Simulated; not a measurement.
Start of a relaxation of MnSn2:

```
Mn Sn
1.0
    -3.26296    3.26296    3.92306
     3.26296   -3.26296    3.92306
     3.26296    3.26296   -3.92306
Mn Sn
2 4
Direct
  0.60851 0.60851 0.00000
  0.07437 0.07437 0.00000
  0.34529 0.07169 0.72640
  0.34529 0.61888 0.27360
  0.07169 0.34529 0.72640
  0.61888 0.34529 0.27360
```

All numbers below come from DFT PBE, scalar-relativistic, plane waves, PAW. Cutoff 420 eV, Gaussian smearing, Γ-centred meshes. Cell and atoms relax first on a coarse mesh and then on a finer one. In between, the cell is made exact in the group found at 0.06 Å. In metals the finer mesh still leaves noise of several meV/atom or more. The steps can't lower the symmetry of their start. Collinear spin, starting moments Mn 4.0 (×2) μB.

A guess keeps its type if space group and coordination stay and the shape of the cell changes little (axis ratios within about 15 %, angles within 6°); the volume may change.

Problem. Does this structure survive the relaxation?

Solution. It doesn't keep its type. The symmetry goes from I4mm (No. 107) to I4/mmm (No. 139). The volume per atom shrinks by 1.9 %, from 27.8 to 27.3 Å³. The shortest distance goes from 2.53 Å (Sn–Sn) to 2.61 Å (Mn–Mn). Counting neighbours within 15 % of an atom's shortest distance, the start has Mn 4, Sn 4 and the end Mn 5, Sn 5. In detail, at the end Mn is surrounded by 1 Mn at 2.61 Å and 4 Sn at 2.88 Å; Sn is surrounded by 1 Sn at 2.83 Å, 2 Mn at 2.88 Å and 2 Sn at 3.03 Å.

```cif
data_structure
_symmetry_space_group_name_H-M 'P 1'
_symmetry_Int_Tables_number 1
_cell_length_a 5.9827
_cell_length_b 5.9827
_cell_length_c 5.9827
_cell_angle_alpha 107.014
_cell_angle_beta 107.014
_cell_angle_gamma 114.505
_cell_volume 163.88
loop_
_atom_site_label
_atom_site_type_symbol
_atom_site_fract_x
_atom_site_fract_y
_atom_site_fract_z
_atom_site_occupancy
Mn1 Mn 0.29826 0.29826 0.00000 1
Mn2 Mn 0.70174 0.70174 0.00000 1
Sn1 Sn 0.00000 0.69903 0.69903 1
Sn2 Sn 0.00000 0.30097 0.30097 1
Sn3 Sn 0.69903 0.00000 0.69903 1
Sn4 Sn 0.30097 0.00000 0.30097 1
```

The last run used collinear spin, an 8×8×8 mesh for its 6-atom cell and Gaussian smearing of 0.10 eV. Another magnetic order may lie lower. Symmetry constrained the relaxation, so the result can be a saddle point.

Wall times with 6 atoms in the input, where recorded: PBE single point, 11 s; PBE cell relaxation (2 runs), 1.7 to 2.7 min each. They ran on 4 threads of AMD EPYC 7R43 (Zen 3). Launch command: `dft run input.yaml --threads 4 --pin off --max-ram 8192MiB --backend cpu --events-out ev --progress --plain --runs-dir out`. Each time covers all that its run computed. The hosts were shared, and the program was a development build.
